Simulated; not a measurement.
All numbers below come from an electronic-structure code, DFT PBE, scalar-relativistic, plane waves, PAW. All cells share a 420 eV cutoff and Γ-centred k meshes spaced about 0.3 Å⁻¹ or finer (0.25 for metals, 2π included). No spin polarisation.

These are static total energies at zero pressure.

Compare these two cells of Ta3BiO3, each relaxed at this level.

A.

Space group Cm (No. 8). a = 7.981 Å, b = 6.294 Å, c = 5.727 Å, α = 90.00°, β = 121.37°, γ = 90.00°
```
atom  site  symmetry       x       y       z
  Ta    2a         m  0.1477  0.5000  0.1288
  Ta    4b         1  0.9795  0.2723  0.4324
  Bi    2a         m  0.7042  0.5000  0.9466
   O    4b         1  0.2317  0.7244  0.4488
   O    2a         m  0.0514  0.5000  0.7342
```

B.

Space group P4mm (No. 99). a = 3.650 Å, b = 3.650 Å, c = 10.093 Å, α = 90.00°, β = 90.00°, γ = 90.00°
```
atom  site  symmetry       x       y       z
  Ta    1a       4mm  0.0000  0.0000  0.2512
  Ta    1a       4mm  0.0000  0.0000  0.6727
  Ta    1b       4mm  0.5000  0.5000  0.3574
  Bi    1b       4mm  0.5000  0.5000  0.0625
   O    2c      2mm. 0.0000  0.5000  0.7284
   O    1a       4mm  0.0000  0.0000  0.4845
```

Task: Which is lower in energy, and by how much?

Result: A is lower, by 239 meV/atom. A has space group Cm (No. 8), 17.5 Å³/atom and no gap on its mesh; B has space group P4mm (No. 99), 19.2 Å³/atom and no gap. Counting O atoms around Bi and Ta (those within 1.25 times the shortest such distance or 1.15 times the sum of covalent radii, 1.27 where that leaves under three; the shortest distance is added where it exceeds 1.18 times the sum of covalent radii; a slash parts the counts of unlike sites), A has Ta 3, Bi 12 from 3.3 Å and B has Ta 1/4 from 2.9 Å/5, Bi 4 from 3.8 Å. In A, around Ta on a site of symmetry m lie 1 O at 1.97 Å, 2 O at 2.13 Å, 2 Ta at 2.86 Å, 2 Ta at 3.05 Å, 1 Bi at 3.13 Å and 2 Bi at 3.42 Å; Bi has 2 Ta at 2.87 Å, 3 Ta at 3.05–3.13 Å, 7 O at 3.27–3.56 Å and 2 Ta at 3.42 Å; O on a site of symmetry 1 is surrounded by 3 Ta at 1.97–2.13 Å, 2 O at 2.80–2.82 Å, 1 O at 3.03 Å, 2 Bi at 3.27–3.44 Å and 1 Ta at 3.46 Å; 2 more sites not described. In B, Ta on its first site has 1 O at 2.36 Å, 4 Ta at 2.79 Å and 4 Bi at 3.21 Å; Bi has 1 Ta at 2.98 Å, 4 Ta at 3.21 Å, 4 Bi at 3.65 Å and 4 O at 3.83 Å; O on a site of symmetry 2mm has 2 Ta at 1.91 Å, 4 O at 2.58 Å, 2 O at 3.06 Å, 4 O at 3.65 Å and 2 Bi at 3.83 Å; 3 more sites not described. Both come from trial cells of a structure search.

Weakly bound directions are ill-defined at this level, which has no dispersion term (P4mm), and this can change margins and order among such cells. These runs have no spin–orbit coupling, which can matter for Bi and Ta. Trial moments fell under 0.15 μB along the way in Cm and P4mm; another start might hold them. With atoms moved at random, A came back. B had no clear such test and can be a saddle point.

Wall time of the runs, where recorded: PBE single point (4 runs, 7 atoms), 20 to 26 s each on one thread; PBE cell relaxation (2 runs, 7 atoms), 77 s to 2.3 min each on one thread; PBE phonon run, 40 min on 3 threads. They ran on Intel Xeon 6975P-C (Granite Rapids). Launch command of the longest: `dft run input.yaml --threads 3 --pin off --max-ram 7680MiB --backend cpu --events-out ev --progress --plain --runs-dir out`. The times give a sense of scale, and aren't a controlled comparison. The hosts were shared with other jobs. The program was a development build.
